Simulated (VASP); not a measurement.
Input of a VASP 6.6.1 run:

INCAR

```
SYSTEM = S
PREC     = Accurate       ! precision mode
ENCUT    = 400            ! plane-wave cutoff, eV
EDIFF    = 1E-6           ! SCF threshold, eV
ISMEAR   = 0              ! smearing method
SIGMA    = 0.01           ! smearing width, eV
LREAL    = .False.        ! projectors in reciprocal space
LASPH    = .True.         ! aspherical terms in the spheres
NELM     = 60             ! most SCF steps
ALGO     = Normal         ! electronic algorithm
ISIF     = 2              ! what is computed and relaxed
LWAVE    = .False.        ! write WAVECAR
LCHARG   = .False.        ! write CHGCAR
ISPIN    = 2              ! spin polarisation
MAGMOM   = 2.1            ! initial moments
LORBIT   = 11             ! projections on sites
NUPDOWN  = 2              ! fixed moment
GGA      = RP             ! functional
IVDW     = 12             ! dispersion correction
NBANDS   = 13             ! bands
ISYM     = 0
```

File KPOINTS:

```
regular mesh
0
Gamma
  1 1 1
  0 0 0
```

Contents of POSCAR:

```
S                                       
1.0
   10.5000000000      0.0000000000      0.0000000000
    0.0000000000     11.0000000000      0.0000000000
    0.0000000000      0.0000000000     11.5000000000
  S             
     1
Selective dynamics
Direct
     0.5000000000000000    0.5045454544999970    0.5000000000000000   F   F   F
```

Potentials or basis: VASP PAW PBE potentials, release 64 (S).

Launch:

```bash
$ cat potpaw_PBE.64/S/POTCAR > POTCAR
$ mpirun -np 1 vasp_gam > vasp.out
```

(1) What does it give for the dispersion energy per atom?

Results:

(1) 0.000 eV.

Caveat: the total moment is fixed, so each spin has its own Fermi level.

Cost: the RPBE+D3(BJ) single point behind this took 89 s of wall time on one MPI rank of Intel Xeon 6975P-C (Granite Rapids). The host was shared with other jobs.
